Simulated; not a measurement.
# Te₂Os: one input, then a changed one

The structure comes from a relaxation in the same program, started in the fluorite type, and has space group Fm-3m. Whether it is a known phase or the ground state wasn't checked.

First run: DFT, PBE, PAW with the program's default frozen-core files, scalar-relativistic.

Command: `dft run input.yaml --threads 1 --pin off --max-ram 3072MiB --backend cpu --events-out ev --progress --plain --runs-dir out` The run took about 31 s on 1 thread of a shared machine.

```yaml
crystal:
  lattice:
    - [0.0, 3.2701172158, 3.2701172158]
    - [3.2701172158, 0.0, 3.2701172158]
    - [3.2701172158, 3.2701172158, 0.0]
  atoms:
    - { symbol: Os, position: [0.0, 0.0, 0.0] }
    - { symbol: Te, position: [0.25, 0.25, 0.25] }
    - { symbol: Te, position: [0.75, 0.75, 0.75] }
kpoints:
  mp_grid: { grid: [10, 10, 10] }
  band_path:
    path:
      - [0.0, 0.0, 0.0]
      - [0.5, 0.0, 0.5]
      - [0.625, 0.25, 0.625]
      - [0.375, 0.375, 0.75]
      - [0.0, 0.0, 0.0]
      - [0.5, 0.5, 0.5]
      - [0.5, 0.25, 0.75]
      - [0.5, 0.0, 0.5]
    npoints: 14
scf:
  occupations: { method: fermi_dirac, width: 0.08 }
hamiltonian:
  xc: pbe
  pseudopotentials: { kind: paw }
output:
  forces: true
  stress: true
  eigenvalues: true
  efg: { contact_densities: true }
  populations: true
  bader: true
  dos: { projected: true, de: 0.2, e_range: [-14, 8] }
  write_density: true
  write_potential: true
  elf: true
  volumetric_format: npy
```

Result: converged; pressure -0.01 GPa; no gap on the k mesh; 7 SCF iterations.

No spin–orbit coupling, which matters for the heavy atoms here.

A second input differs as follows:

```diff
@@ -22,5 +22,6 @@
     npoints: 14
 scf:
-  occupations: { method: fermi_dirac, width: 0.08 }
+  occupations: { method: fixed }
+  max_iter: 80
 hamiltonian:
   xc: pbe
@@ -32,9 +33,3 @@
   efg: { contact_densities: true }
   populations: true
-  bader: true
-  dos: { projected: true, de: 0.2, e_range: [-14, 8] }
-  write_density: true
-  write_potential: true
-  elf: true
-  volumetric_format: npy
```

Problem. What is wrong with it, and what does the program do?

Solution. The fault is fixed occupations whatever the gap. The run converged; energy at zero smearing +4.0 meV/atom from the first run; pressure -0.07 GPa; no gap on the k mesh; 7 SCF iterations. Such numbers aren't properties of the crystal. The log ends:
```
            electrostatic potential = -8653.947172 V   contact ρ = 1468769.795855 e/Å³
--- Band table (eV; the first three rows and the last of 47) ---
  k-point 0: bands = ["-71.0184", "-30.4881", "-30.4881", "-30.4881", "-23.0252", "-23.0252", "-22.9941", "-22.9941", "-22.9941", "-22.9740", "-22.9740", "-22.9740", "-22.9519", "-22.9519", "0.1798", "5.3802", "8.9390", "8.9390", "8.9390", "12.6900", "12.6900", "14.5010", "14.5010", "14.5010", "16.8606", "16.8606", "16.8606", "17.4967", "17.4967"]
  k-point 1: bands = ["-71.0184", "-30.4882", "-30.4881", "-30.4881", "-23.0234", "-23.0234", "-22.9942", "-22.9936", "-22.9936", "-22.9745", "-22.9745", "-22.9742", "-22.9537", "-22.9537", "0.2754", "5.0934", "9.0020", "9.0020", "9.3086", "12.5156", "12.5156", "13.8020", "14.4677", "14.4677", "16.1210", "16.6137", "16.6137", "17.8618", "17.9922"]
  k-point 2: bands = ["-71.0184", "-30.4883", "-30.4881", "-30.4881", "-23.0181", "-23.0181", "-22.9941", "-22.9923", "-22.9923", "-22.9759", "-22.9759", "-22.9753", "-22.9589", "-22.9589", "0.5554", "4.4613", "9.1791", "9.1791", "10.1371", "12.1592", "12.1592", "12.5128", "14.1685", "14.1685", "15.4360", "16.5571", "16.5571", "18.1624", "18.8455"]
  k-point 46: bands = ["-71.0184", "-30.4886", "-30.4883", "-30.4881", "-23.0126", "-23.0054", "-22.9949", "-22.9888", "-22.9848", "-22.9841", "-22.9812", "-22.9770", "-22.9717", "-22.9640", "2.4670", "2.8141", "7.3588", "8.3921", "10.4352", "11.2236", "11.8754", "12.9310", "13.5326", "15.0069", "15.7427", "16.4570", "17.8467", "18.6979", "19.6835"]
--- Löwdin populations: 3 sites ---
  site symbol       q [e]
     0     Os     16.0421
     1     Te     15.7998
     2     Te     15.7998
  spilling = 0.007465 (of n_electrons = 48.000000)
```
